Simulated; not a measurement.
This ZnCd₅Te₆ structure is the end of a relaxation. The cell was found from a structure generator's guess, not taken from experiment.

Method: DFT PBE, scalar-relativistic, plane waves, PAW. Cutoff 420 eV, Γ-centred mesh, Gaussian smearing, no spin polarisation.

```xyz
12
Lattice="4.2648 0.0000 0.0000 0.0000 6.1023 0.0000 0.0000 0.0000 12.8986" Properties=species:S:1:pos:R:3 pbc="T T T"
Zn    0.0000    0.0000    6.4493
Cd    0.0000    0.0000   10.6927
Cd    2.1324    3.0512    0.0000
Cd    0.0000    0.0000    2.2059
Cd    2.1324    3.0512    4.3240
Cd    2.1324    3.0512    8.5746
Te    0.0000    3.0512   10.7274
Te    2.1324    0.0000    0.0000
Te    0.0000    3.0512    2.1713
Te    2.1324    0.0000    4.4522
Te    0.0000    3.0512    6.4493
Te    2.1324    0.0000    8.4464
```

Formation energies are uncorrected and refer to the elements' standard structures at the same level.

**Question.** Find its symmetry and describe it.

**Answer.** Pmmm (No. 47), with Zn and Cd ordered on rock salt sites. Conventional cell: a = 4.265 Å, b = 6.102 Å, c = 12.899 Å. Zn has 6 Te at 2.92–3.05 Å; around Cd on a site of symmetry mm2 lie 6 Te at 3.05–3.10 Å; Cd on a site of symmetry mmm has 6 Te at 3.04–3.05 Å; Te on a site of symmetry mm2 has 6 Cd at 3.03–3.05 Å; 4 more sites not described.

**Question.** What is its formation energy per atom?

**Answer.** −0.26 eV/atom.

**Question.** Is it a metal?

**Answer.** Yes, bands cross the Fermi level on the 10×6×4 mesh.

The last run used a 10×6×4 mesh (in the run's order of axes) for its 12-atom cell and Gaussian smearing of 0.10 eV. These runs have no spin–orbit coupling, which can matter for Te. The reference form of Te is held partly by dispersion forces, which this level lacks. A structure relaxed within its symmetry needn't be a true minimum. Another cell of ZnCd5Te6 relaxed alike, in P-4m2, lies 202 meV/atom lower, so this cell isn't the stable form at this level.

Wall-clock times with 12 atoms in the input, where recorded: PBE single point, 21 s; PBE cell relaxation (3 runs), 98 s to 7.7 min each. They ran on one thread of Intel Xeon 6975P-C (Granite Rapids). Launch command: `dft run input.yaml --threads 1 --pin off --max-ram 2560MiB --backend cpu --events-out ev --progress --plain --runs-dir out`. This isn't a like-for-like benchmark. The hosts were shared with other jobs. The program was a development build.
